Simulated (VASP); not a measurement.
# Lu (Pm-3m) in VASP: single point with PBE

Aim: the single point of Lu with PBE.

All numbers are computed with VASP 6.6.1; they aren't measurements. Logs are shortened: lines on timing, memory, paths and dates and some standing lists are left out, and cuts for length are marked.

**1. The structure**

Symmetry: Pm-3m, No. 221, cubic system. The conventional cell has a = 3.203 Å, b = 3.203 Å, c = 3.203 Å, α = 90.00°, β = 90.00°, γ = 90.00°. Around Lu (site symmetry m-3m) lie 6 Lu at 3.20 Å.

This isn't the form of Lu at room conditions, which is hcp.

**2. Single point, PBE, non-collinear spin, zero start, spin-orbit coupling**

INCAR

```
PREC = Accurate
ENCUT = 520
EDIFF = 1E-7
ISMEAR = -1
SIGMA = 0.03
LREAL = False
LASPH = True
NELM = 150
ALGO = Fast
ISIF = 2
LWAVE = False
LCHARG = True
LNONCOLLINEAR = True
MAGMOM = 0 0 0
LORBIT = 11
LSORBIT = True
GGA_COMPAT = False
LORBMOM = True
GGA = PE
LVHAR = True
NBANDS = 36
```

KPOINTS

```
Automatic mesh
0
Gamma
  13 13 13
```

POSCAR

```
Lu
1.0
    3.2028314110      0.0000000000      0.0000000000
    0.0000000000      3.2028314110      0.0000000000
    0.0000000000      0.0000000000      3.2028314110
Lu
1
Direct
    0.0000000000      0.0000000000      0.0000000000
```

Potentials or basis: VASP PAW PBE potentials, release 64 (Lu).

Launch:

```
$ cat potpaw_PBE.64/Lu/POTCAR > POTCAR
$ mpirun -np 1 vasp_ncl > vasp.out
```

OUTCAR:

```text
PREC = Accurate
   ENCUT = 520
   EDIFF = 1E-7
   ISMEAR = -1
   LREAL = False
   LASPH = True
   NELM = 150
   ISIF = 2
   LNONCOLLINEAR = True
   LORBIT = 11
   LSORBIT = True
   GGA = PE

 ion  position               nearest neighbor table
   1  0.000  0.000  0.000-

  LATTYP: Found a simple cubic cell.
 ALAT       =     3.2028314110

  Lattice vectors:

 A1 = (   3.2028314110,   0.0000000000,   0.0000000000)
 A2 = (   0.0000000000,   3.2028314110,   0.0000000000)
 A3 = (   0.0000000000,   0.0000000000,   3.2028314110)

Analysis of symmetry for initial positions (statically):
=====================================================================
 Subroutine PRICEL returns:
 Original cell was already a primitive cell.

 Routine SETGRP: Setting up the symmetry group for a
 simple cubic supercell.

 Subroutine GETGRP returns: Found 48 space group operations
 (whereof 48 operations were pure point group operations)
 out of a pool of 48 trial point group operations.

The static configuration has the point symmetry O_h .

Analysis of symmetry for dynamics (positions and initial velocities):
=====================================================================
 Subroutine PRICEL returns:
 Original cell was already a primitive cell.

 Routine SETGRP: Setting up the symmetry group for a
 simple cubic supercell.

 Subroutine GETGRP returns: Found 48 space group operations
 (whereof 48 operations were pure point group operations)
 out of a pool of 48 trial point group operations.

The dynamic configuration has the point symmetry O_h .

Analysis of structural, dynamic, and magnetic symmetry:
=====================================================================
 Subroutine PRICEL returns:
 Original cell was already a primitive cell.

 Routine SETGRP: Setting up the symmetry group for a
 simple cubic supercell.

 Subroutine GETGRP returns: Found 48 space group operations
 (whereof 48 operations were pure point group operations)
 out of a pool of 48 trial point group operations.

The overall configuration has the point symmetry O_h .

 Subroutine INISYM returns: Found 48 space group operations
 (whereof 48 operations are pure point group operations),
 and found     1 'primitive' translations

----------------------------------------------------------------------------------------

                                     Primitive cell

  volume of cell :      32.8551

  direct lattice vectors                    reciprocal lattice vectors
     3.202831411  0.000000000  0.000000000     0.312223739  0.000000000  0.000000000
     0.000000000  3.202831411  0.000000000     0.000000000  0.312223739  0.000000000
     0.000000000  0.000000000  3.202831411     0.000000000  0.000000000  0.312223739

  length of vectors
     3.202831411  3.202831411  3.202831411     0.312223739  0.312223739  0.312223739

  position of ions in fractional coordinates (direct lattice)
     0.000000000  0.000000000  0.000000000

  ion indices of the primitive-cell ions
   primitive index   ion index
                 1           1

----------------------------------------------------------------------------------------

 KPOINTS: Automatic mesh

Automatic generation of k-mesh.
 Grid dimensions read from file:
 generate k-points for:   13   13   13

 Generating k-lattice:

  Cartesian coordinates                     Fractional coordinates (reciprocal lattice)
     0.024017211  0.000000000  0.000000000     0.076923077  0.000000000  0.000000000
[... 57 lines left out ...]
   ENCUT  =  520.0 eV  38.22 Ry    6.18 a.u.   5.96  5.96  5.96*2*pi/ulx,y,z
   NELM   =    150;   NELMIN=  2; NELMDL= -5     # of ELM steps
   EDIFF  = 0.1E-06   stopping-criterion for ELM
   LREAL  =      F    real-space projection
   EDIFFG = 0.1E-05   stopping-criterion for IOM
   NSW    =      0    number of steps for IOM
   IBRION =     -1    ionic relax: 0-MD 1-quasi-New 2-CG
   NFREE  =      0    steps in history (QN), initial steepest desc. (CG)
   ISIF   =      2    stress and relaxation
   ISYM   =      2    0-nonsym 1-usesym 2-fastsym
   POTIM  = 0.5000    time-step for ionic-motion
   TEBEG  =    0.0;   TEEND  =   0.0 temperature during run
   PSTRESS=    0.0 pullay stress
   NELECT =      25.0000    total number of electrons
   NUPDOWN=      -1.0000    fix difference up-down
   EMIN   =  10.00;   EMAX   =-10.00  energy-range for DOS
   EFERMI =   0.00;   METHOD = LEGACY
   ISMEAR =    -1;   SIGMA  =   0.03  broadening in eV -4-tet -1-fermi 0-gaus
   EFERMI_NEDOS =   21; number of points for ismear=-14 and -15
   IALGO  =     68    algorithm
   IMIX   =      4    mixing-type and parameters
     AMIX     =   0.40;   BMIX     =  1.00
     AMIX_MAG =   1.60;   BMIX_MAG =  1.00
  volume/ion in A,a.u.               =      32.86       221.72
  Fermi-wavevector in a.u.,A,eV,Ry     =   1.494585  2.824357 30.392500  2.233786
  Thomas-Fermi vector in A             =   2.606839
   LORBIT       =     11    0 simple, 1 ext, 2 COOP (PROOUT), +10 PAW based schemes
   GGA     = PE    functional components
   LHFCALC =     F    Hartree Fock is set to
   AEXX    =    0.0000 exact exchange contribution
   IVDW    =     0    specifies the selected vdW correction
   LEPSILON=     F    determine dielectric tensor
   LRPA    =     F    only Hartree local field effects (RPA)
 RMM-DIIS sequential band-by-band and
  energy-cutoff  :      520.00
  volume of cell :       32.86
 maximum number of plane-waves:      1812
 NGX is ok and might be reduce to    24
   NGX = 11   NGY = 11   NGZ = 11

 number of electron      25.0000005 magnetization       0.0000000      0.0000000      0.0000000

 number of electron      25.0000005 magnetization      -0.0000000     -0.0000000     -0.0000000

 number of electron      25.0000005 magnetization       0.0000000      0.0000000     -0.0000000

 number of electron      25.0000005 magnetization      -0.0000000      0.0000000     -0.0000000

 Free energy of the ion-electron system (eV)
  ---------------------------------------------------
  ext. energy  EPLUGINS =         0.00000000
  ---------------------------------------------------
  free energy    TOTEN  =        -4.39342886 eV

  energy without entropy =       -4.38671099  energy(sigma->0) =       -4.39006992

 E-fermi :   1.7319     XC(G=0): -10.0568

 val. band max:        1.7306929206   @ k =   0.3846   0.0769   0.0000
 cond. band min:       1.7608731389   @ k =   0.3846   0.0000   0.0000
 fundamental gap:      0.0301802183
 Fermi energy:         1.7318741871

 k-point     1 :       0.0000    0.0000    0.0000
  band No.  band energies     occupation
      1     -55.0274      1.00000
      2     -55.0274      1.00000
      3     -29.7591      1.00000
      4     -29.7591      1.00000
      5     -23.4257      1.00000
      6     -23.4257      1.00000
[... 925 lines left out ...]
     35       9.9010      0.00000
     36       9.9124      0.00000

 [... further k-points ...]

------------------------ aborting loop because EDIFF is reached ----------------------------------------

  FORCE on cell =-STRESS in cart. coord.  units (eV):
  Direction    XX          YY          ZZ          XY          YZ          ZX
  --------------------------------------------------------------------------------------
  -------------------------------------------------------------------------------------
  Total       -0.0375528     -0.0375528     -0.0375528      0.0000000      0.0000000      0.0000000
  in kB       -1.8312638     -1.8312638     -1.8312638      0.0000000      0.0000000      0.0000000
  external PRESSURE =      -1.8312638 kB  Pullay stress =       0.0000000 kB

 VOLUME and BASIS-vectors are now :
 -----------------------------------------------------------------------------
  energy-cutoff  :      520.00
  volume of cell :       32.86
      direct lattice vectors                 reciprocal lattice vectors
     3.202831411  0.000000000  0.000000000     0.312223739  0.000000000  0.000000000
     0.000000000  3.202831411  0.000000000     0.000000000  0.312223739  0.000000000
     0.000000000  0.000000000  3.202831411     0.000000000  0.000000000  0.312223739

 POSITION                                       TOTAL-FORCE (eV/Angst)
 -----------------------------------------------------------------------------------
      0.00000      0.00000      0.00000         0.000000      0.000000      0.000000
 -----------------------------------------------------------------------------------
    total drift:                                0.000000     -0.000000     -0.000000

  FREE ENERGIE OF THE ION-ELECTRON SYSTEM (eV)
  ---------------------------------------------------
  free  energy   TOTEN  =        -4.3934288557 eV

  energy  without entropy=       -4.3867109862  energy(sigma->0) =       -4.39006992

 orbital moment (x)

 # of ion     p       d       f       tot
 ------------------------------------------------
  1         0.000   0.000  -0.000  -0.000
 ------------------------------------------------
            0.000   0.000  -0.000  -0.000

 orbital moment (y)

 # of ion     p       d       f       tot
 ------------------------------------------------
  1         0.000   0.000  -0.000  -0.000
 ------------------------------------------------
            0.000   0.000  -0.000  -0.000

 orbital moment (z)

 # of ion     p       d       f       tot
 ------------------------------------------------
  1         0.000  -0.000   0.000  -0.000
 ------------------------------------------------
            0.000  -0.000   0.000  -0.000

 Spin-Orbit-Coupling matrix elements

 Ion:    1  E_soc:     -1.4393129
 l=   1
     0.0000000    -0.2307904    -0.2307904
    -0.2307904     0.0000000    -0.2307904
    -0.2307904    -0.2307904     0.0000000
 l=   2
     0.0000000    -0.0010433     0.0000000    -0.0010433    -0.0022914
    -0.0010433     0.0000000    -0.0017186    -0.0010433    -0.0005729
     0.0000000    -0.0017186     0.0000000    -0.0017186     0.0000000
    -0.0010433    -0.0010433    -0.0017186     0.0000000    -0.0005729
    -0.0022914    -0.0005729     0.0000000    -0.0005729     0.0000000
 l=   3
     0.0000000    -0.0005717     0.0000000     0.0000000     0.0000000    -0.0006263    -0.0038288
    -0.0005717     0.0000000    -0.0009529     0.0000000    -0.0009529    -0.0015246    -0.0005717
     0.0000000    -0.0009529     0.0000000    -0.0025565    -0.0004070    -0.0010530     0.0000000
     0.0000000     0.0000000    -0.0025565     0.0000000    -0.0025565     0.0000000     0.0000000
     0.0000000    -0.0009529    -0.0004070    -0.0025565     0.0000000    -0.0010530     0.0000000
    -0.0006263    -0.0015246    -0.0010530     0.0000000    -0.0010530     0.0000000    -0.0006263
    -0.0038288    -0.0005717     0.0000000     0.0000000     0.0000000    -0.0006263     0.0000000

 total charge

# of ion       s       p       d       f       tot
--------------------------------------------------
    1        2.400   6.027   0.781  13.954  23.162

 magnetization (x)

# of ion       s       p       d       f       tot
--------------------------------------------------
    1        0.000   0.000   0.000   0.000   0.000

 magnetization (y)

# of ion       s       p       d       f       tot
--------------------------------------------------
    1        0.000   0.000  -0.000   0.000  -0.000

 magnetization (z)

# of ion       s       p       d       f       tot
--------------------------------------------------
    1       -0.000   0.000   0.000   0.000  -0.000
```

Wall time 8.9 min (1 thread of AMD EPYC 9R45 (Zen 5), shared host); peak memory 0.28 GiB.

Results:

| Item | Value |
| --- | --- |
| Free energy | -4.3934 eV |
| Pressure | -0.2 GPa |
| Net moment | 0.00 μB per cell |
| Valence electrons inside the program's atomic spheres | Lu 23.16 |

Moments on the atoms (μB; x, y, z):
```
Lu  0.00 0.00 0.00
```
